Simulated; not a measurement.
Input

```yaml
crystal:
  lattice:
    - [2.2366748955, 0.0, 0.0]
    - [0.0, 2.2366748955, 0.0]
    - [0.0, 0.0, 2.2366748955]
  atoms:
    - { symbol: Fe, position: [0.0, 0.0, 0.0] }
hamiltonian:
  xc: pbesol
  pseudopotentials:
    kind: paw
    paw:
      Fe: "pseudopotentials/Fe.paw"
basis:
  ecutwfc: 420
  fft_grid_basis: typed
kpoints:
  mp_grid: { grid: [23, 23, 23], shift: [0, 0, 0] }
magnetization:
  spin_polarized: false
scf:
  occupations: { method: fermi_dirac, width: 0.1 }
output:
  write_density: true
  write_potential: true
  elf: true
  volumetric_format: npy
```

Terminal output

```
Warning: the record states the generating functional pbe (its physics header spells it `PBE`), which answers neither for hamiltonian.xc's functional nor for the pbesol family's — results may be inconsistent (PPs are generated against a specific XC)
Engine: dft, x86_64-unknown-linux-gnu
Pseudopotentials: kind: paw
Pseudopotential: Fe, paw, valence charge 16, recommended cutoff 420 eV (normal) 
Functional definition: PBEsol
  exchange = pbesol_x
  correlation = pbesol_c
Crystal: 1 atoms, lattice volume = 11.189 Å³
Basis set: ecut = 420 eV, 203 PW (Γ)
Bands: 12, of which v1, the nominal top of the filled ones, is band 8 counted from 1 (7 counted from 0)
Symmetry: 48 space group operations
Space group: Pm-3m (ITA 221), of the structure as read, at distance tolerance 2.2e-5 Å
k-points: 364 of 12167
Non-local potential: Fe, projectors of the file, l = 0: 3, l = 1: 2, l = 2: 3, l = 3: 1
PAW form: soft (Blöchl's): semilocal exchange-correlation on the pseudo side does not see the compensation charge
PAW frozen core: Fe, regenerated for the run's functional, and the local potential with it (the file was generated under x = pbe(κ = 0.804, μ = 0.2195149727645171), c = pbe(β = 0.06672455060314922))
PAW one-centre angular grid: Fe, 590 points (default); XC on 64 Gauss nodes
Initial density: superposition of atomic densities (neutral atoms: chi_scale 0, normalization atom), corrected by the library's trained network
Initial wavefunctions: pseudopotential atomic-orbital guess
Functional: x = pbesol(κ = 0.804, μ = 0.12345679012345678), c = pbesol(β = 0.046)
SCF iter   1: F=—  HF=-4447.820114 eV  |F-HF|=—  |Δ(HF+E_count)|=         —  Δρ=2.62e-2  dr2=4.84e-2  ethr=1.77e-3  ⟨swp⟩=4.7  Hψ=21947  notcnv=0
SCF iter   2: F=—  HF=-4447.811203 eV  |F-HF|=—  |Δ(HF+E_count)|=   8.91e-3  Δρ=1.17e-2  dr2=1.11e-2  ethr=3.03e-4  ⟨swp⟩=2.0  Hψ=8297  notcnv=0
SCF iter   3: F=—  HF=-4447.808675 eV  |F-HF|=—  |Δ(HF+E_count)|=   2.53e-3  Δρ=7.98e-4  dr2=6.86e-5  ethr=6.92e-5  ⟨swp⟩=2.2  Hψ=6018  notcnv=0
SCF iter   4: F=—  HF=-4447.808664 eV  |F-HF|=—  |Δ(HF+E_count)|=   1.13e-5  Δρ=1.77e-4  dr2=1.33e-6  ethr=4.29e-7  ⟨swp⟩=2.1  Hψ=5914  notcnv=0
iter 5 did not close the SCF: its close was put off for the readings that it lacked (scf_convergence_deferred on its scf_iter line)
SCF iter   5: F=-4447.808665 eV  HF=-4447.808665 eV  |F-HF|=9.56e-9  |Δ(HF+E_count)|=   9.89e-7  Δρ=1.29e-5  dr2=8.03e-9  ethr=8.28e-9  ⟨swp⟩=2.0  Hψ=5767  notcnv=0
SCF iter   6: F=-4447.808665 eV  HF=-4447.808665 eV  |F-HF|=9.09e-12  |Δ(HF+E_count)|=  4.31e-10  Δρ=9.64e-7  dr2=3.08e-11  ethr=5.02e-11  ⟨swp⟩=1.1  Hψ=13563  notcnv=0
SCF 1 converged in 6 iterations: F = -4447.808665 eV  dr2 = 3.08e-11
SCF converged after 6 iterations
Free energy (F): -4447.808665 eV
Harris-Foulkes:  -4447.808665 eV  (|F-HF|=9.09e-12)
Internal energy: -4447.737035 eV  (E = F + TS)
E sigma→0 (E₀):  -4447.772850 eV
Entropy (-TS):   -0.071630 eV (-71.630 meV/atom)
Fermi energy:    18.953141 eV
--- Per-component energies (eV) ---
  E_band       = -208.398565
  E_kinetic    = 356.757398
  E_local      = -2131.642792  (includes V_loc(G=0)·N_el)
  E_nonlocal   = 218.596254
  E_hartree    = 899.530404
  E_xc         = -117.902393
  E_vxc        = -152.498704  (∫ρ·V_xc dr)
  E_paw        = -1335.152182  (= ΣΔE_a)
  E_vpaw       = -298.672330  (= ΣTr[D̂ρ^β])
  E_aug_tail   = 0.000825  (compensation charges beyond the density's cutoff)
  E_ewald      = -2338.103750
  E_core_change = 0.179202  (= ΣΔE_core)
  E_smearing   = -0.071630  (= −TS)
  E_closure    = -0.000000  (closes the sum)
  Σ components = -4447.808665   (vs F -4447.808665, Δ=0.00e0)
--- Band table (eV; the first three rows and the last of 364) ---
  k-point 0: bands = ["-67.9738", "-33.7552", "-33.7552", "-33.7552", "10.3134", "14.9146", "14.9146", "20.0050", "20.0050", "20.0050", "39.8722", "39.8722"]
  k-point 1: bands = ["-67.9717", "-33.7694", "-33.7540", "-33.7540", "10.3768", "14.9265", "14.9540", "19.9690", "19.9690", "20.0078", "39.0717", "39.9593"]
  k-point 2: bands = ["-67.9657", "-33.8107", "-33.7505", "-33.7505", "10.5660", "14.9617", "15.0707", "19.8649", "19.8649", "20.0160", "37.4413", "40.2280"]
  k-point 363: bands = ["-67.6547", "-34.3037", "-34.3032", "-34.3032", "15.2241", "15.2530", "15.2530", "21.2246", "21.2246", "31.6583", "32.5724", "32.9286"]
```

The run behind this took 7.2 s (wall time) on 2 threads of Intel Xeon Platinum 8175M (Skylake/Cascade Lake). The host was shared, and the program was a development build.
